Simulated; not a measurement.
BaO in the rocksalt structure, relaxed with r2SCAN in a PAW code: the symmetry is Fm-3m (No. 225, cubic); conventional cell a = 5.544 Å, 21.30 Å³ an atom. Around Ba lie 6 O at 2.77 Å; around O lie 6 Ba at 2.77 Å. It was then strained (isotropic on every length). Unstrained, HSE06 gives 3.322 eV (X, 6×6×6 mesh), and the band edges keep their places in every row. Stress is positive in compression. (Simulation; spin polarisation is off.)

```csv
strain (%),ln(V/V₀),"ΔE_g, HSE06 (eV)","Δpressure, r2SCAN (GPa)"
-3.45,-0.1053,-0.421,+10.15
-3.24,-0.0988,-0.391,+9.38
-2.04,-0.0618,-0.229,+5.40
+4.0,+0.1177,+0.305,-6.82
```

**Fit ΔE_g = a x + b x² to these rows by least squares, with x = ln(V/V₀).** The normal equations take Σx² = 3.852e-02, Σx³ = -7.375e-04, Σx⁴ = 4.247e-04, ΣxΔE = 1.330e-01 and Σx²ΔE = -5.134e-03, and give a = +3.33 eV, b = -6.3 eV; the largest residual is 0.001 eV. a is the volume deformation potential of this gap.

**Fit the change of pressure in the same way.** Δpressure = -78.0 x + (171) x² GPa. So B₀ = 78.0 GPa and B′ ≈ 2 × 171/78.0 = 4.4; two terms over so wide a range bias B₀ by a few per cent and B′ by more; the gap's pressure coefficient at zero is −a/B₀ = -43 meV/GPa, with HSE06's a and r2SCAN's B₀.

**Predict the withheld row at -1.5 % (x = -0.0453).** ΔE_g ≈ +3.33 × (-0.0453) + (-6.3) × (-0.0453)² = -0.164 eV, and Δpressure ≈ +3.88 GPa. The runs give -0.163 eV and +3.81 GPa, off by +0.001 eV and -0.07 GPa.

The runs are scalar-relativistic, without spin-orbit coupling.

The meshes of the hybrids are coarse, so their gaps aren't converged to the digits shown.

Wall-clock times with 2 atoms in the input: r2SCAN single point (6 runs), 1.2 to 7.8 s each; HSE06 single point (6 runs), 20 s to 3.5 min each. They ran on 2 to 4 threads of Intel Xeon 6975P-C (Granite Rapids), where recorded. Each time covers all that its run computed. Some hosts were shared with other jobs. The program was a development build.
